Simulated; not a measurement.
Recipe of this trial structure of GeAs₂: species swapped into a database cell of BeCl2 (Ibam, No. 72), with Ge on the Be sites and As on the Cl sites. The dimensions are guesses.

```cif
data_structure
_symmetry_space_group_name_H-M 'Ibam'
_symmetry_Int_Tables_number 72
_cell_length_a 5.3474
_cell_length_b 9.9228
_cell_length_c 5.2887
_cell_angle_alpha 90.000
_cell_angle_beta 90.000
_cell_angle_gamma 90.000
_cell_volume 280.63
loop_
_atom_site_label
_atom_site_type_symbol
_atom_site_symmetry_multiplicity
_atom_site_Wyckoff_symbol
_atom_site_fract_x
_atom_site_fract_y
_atom_site_fract_z
_atom_site_occupancy
Ge1 Ge 4 a 0.00000 0.00000 0.25000 1
As1 As 8 j 0.70700 0.61171 0.50000 1
```

The calculation used DFT PBE, scalar-relativistic, plane waves, PAW. Cutoff 420 eV, Gaussian smearing, Γ-centred meshes. Cell and atoms relax first on a coarse mesh, the cell is then made exact in the group found at 0.06 to 0.08 Å, and last on a converged mesh; the steps can't lower the symmetry of their start. No spin polarisation.

A guess keeps its type if space group and coordination stay and the shape of the cell changes little (axis ratios within about 15 %, angles within 6°); the volume may change.

Task: Does this structure survive the relaxation?

Result: It doesn't keep its type. The symmetry stays Ibam (No. 72). The volume per atom grows by 3.4 %, from 23.4 to 24.2 Å³. The shortest distance goes from 2.05 Å (Ge–As) to 2.52 Å (Ge–As). Counting neighbours within 15 % of an atom's shortest distance, the start has As 2, Ge 4 and the end As 3, Ge 4. In detail, at the end Ge has 4 As at 2.52 Å; around As lie 2 Ge at 2.52 Å and 1 As at 2.56 Å.

Space group Ibam (No. 72). a = 4.265 Å, b = 10.269 Å, c = 6.627 Å, α = 90.00°, β = 90.00°, γ = 90.00°
```csv
atom,site,symmetry,x,y,z
Ge,4a,222,0.5000,0.5000,0.7500
As,8j,..m,0.3580,0.1097,0.0000
```

The last run used an 8×8×8 mesh for its 6-atom cell and Gaussian smearing of 0.10 eV. No dispersion correction is applied, so the spacing and binding between layers, chains or molecules are poorly described. Symmetry constrained the relaxation, so the result can be a saddle point. Another cell of the same search, in P-42_1m, lies 95 meV/atom lower, so this cell isn't the stable form at this level.

Run times: 3 of the runs behind this (PBE cell relaxation; inputs of 6 atoms) took 2.1 to 3.7 min of wall time each, on one thread of Intel Xeon at 2.7 GHz. Launch command: `dft run input.yaml --threads 1 --pin off --max-ram 2560MiB --backend cpu --events-out ev --progress --plain --runs-dir out`. The hosts were shared, and the program was a development build.
